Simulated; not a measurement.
Input and command of a calculation (plane waves; scalar-relativistic PAW potentials unless the input names others):

```yaml
crystal:
  lattice:
    - [1.5835995432, 0.9142916226, 3.8633981242]
    - [-1.5835995432, 0.9142916226, 3.8633981242]
    - [0.0, -1.8285832452, 3.8633981242]
  atoms:
    - { symbol: Hg, position: [0.0, 0.0, 0.0] }
    - { symbol: F, position: [0.5, 0.5, 0.5] }
basis:
  ecutwfc: 420
kpoints:
  mp_grid: { grid: [24, 24, 24] }
hamiltonian:
  xc: pbe
  hubbard: { sites: [{ species: Hg, l: f, u_eff: 30.0 }] }
scf:
  occupations: { method: gaussian, width: 0.1 }
  max_iter: 50
output:
  forces: true
  eigenvalues: true
  stress: true
relax:
  adjacent_minimum: "off"
  f_tol: 0.01
  max_steps: 80
  cell: { stress_tol: 0.05 }
```

```bash
dft run input.yaml --threads 1 --pin off --max-ram 2560MiB --backend cpu --events-out ev --progress --plain --runs-dir out
```

Task: What will the program do with this input?

Result: The program refuses it, because of a U on a shell that isn't there (hamiltonian.hubbard: not typed → {"sites": [{"species": "Hg", "l": "f", "u_eff": 30.0}]}). Without that key it is accepted.

Abridged log:
```
Error: inconsistent input (hamiltonian.hubbard.sites[].l, hamiltonian.hubbard.sites[].shell): hamiltonian.hubbard: the Hg pseudopotential carries no l=3 pseudo-atomic shell — pick an l its table provides
```